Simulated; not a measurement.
**LuNi₂Si₂ (ThCr2Si2-type structure)**

Level of theory: DFT, r²SCAN, scalar-relativistic, collinear spin; plane waves to 500 eV with PAW datasets, Γ-centred 10×10×10 mesh, 0.05 eV Gaussian smearing; PAW files: the program's generated set soft_2.

```cif
data_structure
_symmetry_space_group_name_H-M 'P 1'
_symmetry_Int_Tables_number 1
_cell_length_a 5.4651
_cell_length_b 5.4651
_cell_length_c 5.4651
_cell_angle_alpha 138.356
_cell_angle_beta 138.356
_cell_angle_gamma 60.358
_cell_volume 71.32
loop_
_atom_site_label
_atom_site_type_symbol
_atom_site_fract_x
_atom_site_fract_y
_atom_site_fract_z
_atom_site_occupancy
Lu1 Lu 0.00000 0.00000 0.00000 1
Ni1 Ni 0.75000 0.25000 0.50000 1
Ni2 Ni 0.25000 0.75000 0.50000 1
Si1 Si 0.37462 0.37462 0.00000 1
Si2 Si 0.62538 0.62538 0.00000 1
```

The start was a prototype's sites filled with these elements; the Crystallography Open Database holds the compound in this structure.

The geometry is fixed. Moments are started on Ni in several ways. Signs follow the order of those atoms.

The starts:
- parallel, continued from the relaxation
- no spin polarisation
- antiferromagnetic in the cell, signs +-
- small parallel moments

Problem. Which start ends lowest, and how far above it lies the solution without spin polarisation?

Solution. No start ends more than 0.5 meV/atom under the solution without spin polarisation, so no stable magnetic order is resolved.

```json
{"start": "parallel, continued from the relaxation", "largest typed moment (μB)": "0.05", "ΔE (meV/atom)": "0.0", "gap on the mesh (eV)": "metal", "P (GPa)": "-0.1", "final spin moments (μB)": "Ni 0.06"}
{"start": "no spin polarisation", "largest typed moment (μB)": "0.00", "ΔE (meV/atom)": "0.2", "gap on the mesh (eV)": "metal", "P (GPa)": "-0.1", "final spin moments (μB)": "none"}
{"start": "antiferromagnetic in the cell, signs +-", "largest typed moment (μB)": "0.80", "ΔE (meV/atom)": "0.0", "gap on the mesh (eV)": "metal", "P (GPa)": "-0.1", "final spin moments (μB)": "Ni -0.06"}
{"start": "small parallel moments", "largest typed moment (μB)": "0.50", "ΔE (meV/atom)": "0.0", "gap on the mesh (eV)": "metal", "P (GPa)": "-0.1", "final spin moments (μB)": "Ni 0.06"}
```

These starts lost their opposed signs and ended with parallel moments: antiferromagnetic in the cell, signs +-.

Only orders that fit these small cells were tried, so the real crystal's order may be another.

These numbers lack spin–orbit coupling. So small a moment in a metal hangs on mesh and smearing, and semilocal functionals can overstate it, so the real crystal may have none. Site moments are of spin, integrated over atomic spheres.

The open shells may stand above their lowest state.

Run times: 5 of the runs behind this (inputs of 5 atoms) took 20 s to 8.8 min of wall time each (median 2 min), on 4 threads of Arm Neoverse V1. Among them: r2SCAN single point (3 runs), 20 s to 8.8 min each; r2SCAN fixed-volume relaxation, 3.4 min. Launch command: `dft run input.yaml --threads 4 --pin off --max-ram 8192MiB --backend cpu --events-out ev --progress --plain --runs-dir out`. Each time covers all that its run computed. The hosts were shared with other jobs. The program was a development build.
